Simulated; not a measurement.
Method: DFT PBE, scalar-relativistic, plane waves, PAW. Settings: cutoff 420 eV, Γ-centred meshes spaced at most about 0.3 Å⁻¹, and about 0.25 Å⁻¹ or finer for metals (2π included), Gaussian smearing. No spin polarisation.

All energies are static (0 K, no zero-point motion).

Two forms of MgBe2S3 were relaxed alike.

A.

```yaml
crystal:
  lattice:
    - [3.34356, 0.00000, 0.00000]
    - [0.00000, 3.34356, 0.00000]
    - [0.00000, 0.00000, 11.39629]
  atoms:
    - { symbol: Mg, position: [0.00000, 0.00000, 0.00000] }
    - { symbol: Be, position: [0.00000, 0.50000, 0.56965] }
    - { symbol: Be, position: [0.50000, 0.00000, 0.43035] }
    - { symbol: S, position: [0.50000, 0.50000, 0.00000] }
    - { symbol: S, position: [0.00000, 0.50000, 0.38875] }
    - { symbol: S, position: [0.50000, 0.00000, 0.61125] }
```

B.

```yaml
crystal:
  lattice:
    - [2.19408, -7.37302, 0.00000]
    - [2.19408, 7.37302, 0.00000]
    - [0.00000, 0.00000, 3.13077]
  atoms:
    - { symbol: Mg, position: [0.00000, 0.00000, 0.00000] }
    - { symbol: Be, position: [0.50000, 0.00000, 0.50000] }
    - { symbol: Be, position: [0.00000, 0.50000, 0.50000] }
    - { symbol: S, position: [0.82246, 0.17754, 0.00000] }
    - { symbol: S, position: [0.17754, 0.82246, 0.00000] }
    - { symbol: S, position: [0.50000, 0.50000, 0.50000] }
```

Question: Which is lower in energy, and by how much?

Answer: A is lower, by 240 meV/atom. A has space group P-4m2 (No. 115), 21.2 Å³/atom and a gap of 1.01 eV on its mesh; B has space group Cmmm (No. 65), 16.9 Å³/atom and no gap. Counting S atoms around Be and Mg (those within 1.25 times the shortest such distance or 1.15 times the sum of covalent radii; a plus sign parts nearer from farther groups), A has Mg 4, Be 1+4 and B has Mg 6, Be 4. In A, Mg has 4 S at 2.36 Å; Be has 1 S at 2.06 Å and 4 S at 2.41 Å; S on a site of symmetry -4m2 is surrounded by 4 Mg at 2.36 Å; 1 more site not described. In B, Mg is surrounded by 6 S at 2.62–2.70 Å and 2 Mg at 3.13 Å; around Be lie 4 S at 2.19 Å and 2 Be at 2.19 Å; around S on a site of symmetry m2m lie 4 Be at 2.19 Å and 1 Mg at 2.62 Å; 1 more site not described. Both come from invented guesses. The lowest form computed isn't among them: it has Mg and Be ordered on rock salt sites, space group P-3m1 (No. 164), 14.1 Å³/atom and lies 107 meV/atom below the best shown.

Weakly bound directions are ill-defined at this level, which has no dispersion term (P-4m2), and this can change margins and order among such cells. Kohn–Sham gaps at this level usually fall short of measured ones. The zero gap of Cmmm may come from the functional, which often closes small gaps. Cells relaxed within their symmetry can be saddle points. Some types were kept out of the candidates beforehand, so the set may lack a known form.
